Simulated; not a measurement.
# Trial structures of InSb2: starts and ends

Method: DFT PBE, scalar-relativistic, plane waves, PAW. All cells share a 420 eV cutoff and Γ-centred k meshes spaced at most about 0.3 Å⁻¹ (about 0.25 or finer for metals, 2π included). No spin polarisation in the final relaxations.

Each guess was relaxed in cell and atoms at zero pressure, within the symmetry of its start. All energies are static (0 K, no zero-point motion). Coordination counts Sb atoms around In (those within 1.25 times the shortest such distance or 1.15 times the sum of covalent radii; a plus sign parts nearer from farther groups; the shortest distance is added where it is long for a bond; a slash parts the counts of unlike sites).

| guess | made from | start group | V start (Å³/atom) | end group | V end (Å³/atom) | coordination at the end | gap on mesh (eV) | E over the lowest end (meV/atom) |
| --- | --- | --- | --- | --- | --- | --- | --- | --- |
| 1 | Hg2Pt type | P4/mmm | 27.5 | P4/mmm | 32.5 | In 8 from 3.3 Å | 0 | 65 |
| 2 | random cell | P6/mmm | 27.5 | P6/mmm | 48.5 | In 2/2+6 | 0 | 720 |
| 3 | HoCd2 type | P6/mmm | 28.2 | P6/mmm | 28.4 | In 12 from 3.6 Å | 0 | 20 |
| 4 | random cell | P6/mmm | 34.7 | P6/mmm | 28.8 | In 6 | 0 | 29 |
| 5 | In2Pt type | Fm-3m | 27.4 | ? | ? | ? | ? | ? |
| 6 | random cell | P4/mmm | 30.6 | P4/mmm | 29.3 | In 8 from 3.6 Å | 0 | 0 |

Guess 5 as it starts:

```cif
data_structure
_symmetry_space_group_name_H-M 'P 1'
_symmetry_Int_Tables_number 1
_cell_length_a 4.8819
_cell_length_b 4.8819
_cell_length_c 4.8819
_cell_angle_alpha 60.000
_cell_angle_beta 60.000
_cell_angle_gamma 60.000
_cell_volume 82.27
loop_
_atom_site_label
_atom_site_type_symbol
_atom_site_fract_x
_atom_site_fract_y
_atom_site_fract_z
_atom_site_occupancy
In1 In 0.00000 0.00000 0.00000 1
Sb1 Sb 0.25000 0.25000 0.25000 1
Sb2 Sb 0.75000 0.75000 0.75000 1
```

Q: Fill in the missing row: what does this guess relax into, and where does it rank?

A: It ends in the fluorite type, space group Fm-3m (No. 225), with a = 7.229 Å, 31.5 Å³/atom and no gap. It lies 176 meV/atom over the lowest end, above guess 1 and below guess 2. Counting Sb atoms around In, this end has In 8 and the lowest (guess 6) has In 8 from 3.6 Å. The lowest (guess 6) holds Sb–Sb pairs (shortest 3.00 Å); in this end the shortest Sb–Sb distance is 3.61 Å.

Space group Fm-3m (No. 225). a = 7.229 Å, b = 7.229 Å, c = 7.229 Å, α = 90.00°, β = 90.00°, γ = 90.00°
| atom | site | symmetry | x | y | z |
| --- | --- | --- | --- | --- | --- |
| In | 4a | m-3m | 0.0000 | 0.0000 | 0.0000 |
| Sb | 8c | -43m | 0.2500 | 0.7500 | 0.7500 |

Energies over the elements count from the elements' standard structures at the same level, with no fitted energy shifts.

Q: Is the lowest end bound against the elements?

A: No: its formation energy is +0.07 eV/atom. The separate elements lie lower, so it is unstable against them.

The k mesh leaves some 4 meV/atom of noise in the energy of each metallic cell. Spin–orbit coupling, which can matter for Sb, is left out. Cells relaxed within their symmetry can be saddle points. A lower structure may well exist outside this small set. Some candidate types were left out of the draw beforehand, so a known form may be missing.

Run times: 6 of the runs behind this (PBE cell relaxation; inputs of 3 to 6 atoms) took 27 s to 3.1 min of wall time each (median 89 s), on one thread of Arm Neoverse V2. Launch command: `dft run input.yaml --threads 1 --pin off --max-ram 2560MiB --backend cpu --events-out ev --progress --plain --runs-dir out`. The hosts were shared with other jobs. The program was a development build.
